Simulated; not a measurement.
Stability checks on a candidate for LiBH4

The structure comes from a generated guess, relaxed at this level; another structure or a mixture of phases may lie lower.

Level of theory: DFT PBE, scalar-relativistic, plane waves, PAW. Cutoff 420 eV, Γ-centred 4×6×4 mesh (24-atom cell), Gaussian smearing of 0.02 eV, no spin polarisation.

Space group Pnma (No. 62). a = 7.467 Å, b = 4.393 Å, c = 6.517 Å, α = 90.00°, β = 90.00°, γ = 90.00°
```json
{"atom": "Li", "site": "4c", "symmetry": ".m.", "x": "0.8457", "y": "0.7500", "z": "0.3882"}
{"atom": "B", "site": "4c", "symmetry": ".m.", "x": "0.8196", "y": "0.2500", "z": "0.5846"}
{"atom": "H", "site": "8d", "symmetry": "1", "x": "0.7222", "y": "0.0256", "z": "0.5871"}
{"atom": "H", "site": "4c", "symmetry": ".m.", "x": "0.5882", "y": "0.7500", "z": "0.2407"}
{"atom": "H", "site": "4c", "symmetry": ".m.", "x": "0.0870", "y": "0.7500", "z": "0.5697"}
```

The zero of energy is the elements' standard structures at the same level (H₂ as a molecule); no fitted shifts are applied.

Task: These tests were run: energy against the elements; random kick, then relaxation without symmetry; phonons on a 1×2×1 q mesh. What do they show?

Result:

```json
{"test": "energy against the elements", "result": "−0.338 eV/atom"}
{"test": "random kick, then relaxation without symmetry", "result": "returns"}
{"test": "phonons on a 1×2×1 q mesh", "result": "no imaginary mode on the mesh"}
```

It fails none of these tests. Other phases of the system weren't compared here, so this isn't yet thermodynamic stability.

With hydrogen, zero-point motion can shift formation energies by some tens of meV/atom. The kick test ran on a coarse mesh. The run for the phonons used a 4×6×4 k mesh.

Wall time of the runs, where recorded: PBE single point (24 atoms), 13 s; PBE cell relaxation (2 runs, 24 atoms), 2.3 to 6.8 min each; PBE phonon run, 21 min. They ran on one thread of Arm Neoverse V1. Launch command: `dft run input.yaml --threads 1 --pin off --max-ram 2560MiB --backend cpu --events-out ev --progress --plain --runs-dir out`. The times give a sense of scale, and aren't a controlled comparison. The hosts were shared, so the times are rough. The program was a development build.
